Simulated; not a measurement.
**TiSSe: the cell at several levels of theory**

An exercise on one series of results from a longer session: the logs are not shown, and one member is left open.

Program: an electronic-structure code. PAW datasets, plane waves, zero pressure. Spin-unpolarised throughout. Whether this structure exists isn't addressed.

### The structure to begin with

The sheet's in-plane cell has a = 3.578 Å, b = 3.578 Å (γ = 120.0°), and its outermost atoms lie 3.49 Å apart along the normal. Around Ti lie 3 S at 2.70 Å and 3 Se at 2.70 Å; around S lie 3 Ti at 2.70 Å; around Se lie 3 Ti at 2.70 Å.

Structure file:

```cif
data_structure
_symmetry_space_group_name_H-M 'P 1'
_symmetry_Int_Tables_number 1
_cell_length_a 3.5776
_cell_length_b 3.5776
_cell_length_c 18.0000
_cell_angle_alpha 90.000
_cell_angle_beta 90.000
_cell_angle_gamma 120.000
_cell_volume 199.53
loop_
_atom_site_label
_atom_site_type_symbol
_atom_site_fract_x
_atom_site_fract_y
_atom_site_fract_z
_atom_site_occupancy
Ti1 Ti 0.33333 0.66667 0.50000 1
S1 S 0.66667 0.33333 0.59703 1
Se1 Se 0.66667 0.33333 0.40297 1
```
The sheet repeats along a and b alone.

Set-up of the first run:

Contents of input.yaml:

```yaml
crystal:
  lattice:
    - [3.577643975, 0.0, 0.0]
    - [-1.7888219875, 3.098330568, 0.0]
    - [0.0, 0.0, 18.0]
  atoms:
    - { symbol: Ti, position: [0.3333333333, 0.6666666667, 0.5] }
    - { symbol: S, position: [0.6666666667, 0.3333333333, 0.5970314639] }
    - { symbol: Se, position: [0.6666666667, 0.3333333333, 0.4029685361] }
  periodic: [true, true, false]
kpoints:
  mp_grid: { grid: [12, 12, 1] }
hamiltonian:
  xc: pbe
scf:
  occupations: { method: fermi_dirac, width: 0.02 }
relax:
  f_tol: 0.005
  cell: {}
```

On the command line:

```console
> dft run input.yaml --threads 4 --pin off --max-ram 5529MiB --backend cpu --events-out ev --progress --plain --runs-dir out
```

Among the steps run: PBE: cell and atoms; Relaxation with r2SCAN; Relaxation with PBEsol; Relaxation with LDA; HSE06: cell and atoms.

One table of the session follows, with a row left open; its other results are not shown here.

It belongs to the step «The cells side by side». 

```
 level  a (Å)  area (Å²/atom)
   PBE  3.420           3.376
r2SCAN  3.422           3.381
PBEsol  3.361           3.261
   LDA  3.326           3.193
 HSE06      ?               ?
```

**Question.** Estimate the row for HSE06.

The run gave: a (Å): 3.410; area (Å²/atom): 3.357. In the column «a (Å)» it lies between PBEsol (3.361) and PBE (3.420).

In words: From the start to the first minimum the area moved by -8.6 %. The area runs from LDA (least) to r2SCAN (most), a spread of 5.9 %, or 2.9 % in length if all axes shared it alike. LDA's area lies 5.4 % below PBE's. The meshes differ: PBE 12×12×1, r2SCAN 12×12×1, PBEsol 12×12×1, LDA 12×12×1, HSE06 6×6×1.

Caveats from the session: Warnings in the runs' records: slab cell height set.

Wall times with 3 atoms in the input: PBEsol relaxation, 23 s; LDA relaxation, 23 s; PBE relaxation, 30 s; r2SCAN relaxation, 53 s; HSE06 relaxation, 6.8 min. They ran on 4 threads of Arm Neoverse V1. This isn't a like-for-like benchmark. The hosts were shared with other jobs. The program was a development build.
